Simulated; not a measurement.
# Charge transition levels of C started on a N site next to H started midway between two neighbours in β-Si3N4 (first site at 0.700, 0.670, 0.417 in fractions of the cell)

Supercell of 43 atoms (a = 7.625 Å, b = 7.625 Å, c = 8.731 Å, α = 90.00°, β = 90.00°, γ = 120.00°), the single k point (¼, ¼, ¼) without its symmetry partners, the program with PAW and plane waves, without spin–orbit coupling. Each charge state was relaxed with PBEsol; other functionals are single points on PBEsol atoms unless said otherwise; where several starts ran, each row takes the lowest. The valence top and gap of the host come from its small cell on a dense mesh, with the band extrema sought between the mesh points, lined up by the mean potential. Energies hold the monopole and alignment terms (assumed dielectric constant 8) and put the Fermi level at the host's valence top.

PBEsol (host gap 4.19 eV):

```
charge  energy less that of q = 0 (eV)  moment (μB)  nearest atoms to the placed atom or the middle of the vacant sites (Å)
     0                           0.000  0 (no spin)                                       H 1.10, Si 1.81, Si 1.81, Si 1.82
    −1                           4.708          1.0                                       H 1.10, Si 1.82, Si 1.82, Si 1.89
```

Problem. Where do the PBEsol transition levels lie? A level (q/q′) is [E(q′) − E(q)]/(q − q′).

Solution. Among the charges computed, from the valence top: (0/−1) at 4.71 eV, above the gap.

HSE06 (atoms relaxed with HSE06) (host gap 5.76 eV):

```
charge  energy less that of q = 0 (eV)  moment (μB)  nearest atoms to the placed atom or the middle of the vacant sites (Å)
     0                           0.000  0 (no spin)                                       H 1.08, Si 1.81, Si 1.81, Si 1.82
    −1                           5.748          1.0                                       H 1.08, Si 1.82, Si 1.83, Si 1.91
```

Problem. Where do the HSE06 (atoms relaxed with HSE06) transition levels lie? A level (q/q′) is [E(q′) − E(q)]/(q − q′).

Solution. Among the charges computed, from the valence top: (0/−1) at 5.75 eV.

A level within a few tenths of an eV of an edge may be shallow, or near the edge only because that functional's gap is too small. A cell of this size at one k point can't place a shallow carrier.

Semilocal functionals tend to spread a hole or an electron that a hybrid traps.

Each state relaxed from few starts and may have missed a lower structure; the structure can change with the charge, also beyond the atoms listed.

A level outside the gap means that one of its two charge states isn't stable for a Fermi level in the gap, in this cell.

The relaxed neutral structure is best read as a C–H unit replacing nitrogen. The H distance of 1.10 Å in PBEsol and 1.08 Å in HSE06 is that of an ordinary C–H bond, and three Si atoms lie at Si–C bonding distances. Carbon has one valence electron fewer than the nitrogen it replaces, and hydrogen supplies it. Electron counting therefore suggests a complex with all bonds filled and the carbon acceptor passivated, leaving no obvious low-lying orbital for another electron.

The (0/−1) results fit this picture in that neither functional gives a clearly deep acceptor level, but they don't establish whether the complex binds an electron. In the negative state one Si–C distance stretches to 1.89 Å in PBEsol and 1.91 Å in HSE06. This may reflect some Si–C antibonding character in the occupied state, though the moment of one unpaired electron would be the same for a carrier spread over the host conduction band. Hole trapping remains untested, since no positive charge state was computed.

Wall times, where recorded: PBEsol single point (6 runs, 2 to 42 atoms), 1.5 to 6.9 s each on 7 to 8 threads, plus one NVIDIA GB300 GPU for 3 of the runs; HSE06 single point (3 runs, 2 atoms), 2.8 to 33 s each on 2 to 8 threads, plus one NVIDIA GB300 GPU for one of the runs; PBEsol relaxation (2 runs, 43 atoms), 22 to 52 s each on 7 threads; HSE06 relaxation (4 runs, 42 to 43 atoms), 36 s to 2.7 min each on 7 threads. They ran on 2 to 8 threads of Arm Neoverse V2 (where recorded), plus one NVIDIA GB300 GPU for 4 of the runs. Launch command of the longest: `dft run in.yaml --threads 7 --pin off --max-ram 26600MiB --runs-dir r --events-out ev --progress --plain`. This isn't a like-for-like benchmark. Some machines were shared, so the times are rough. The program was a development build.
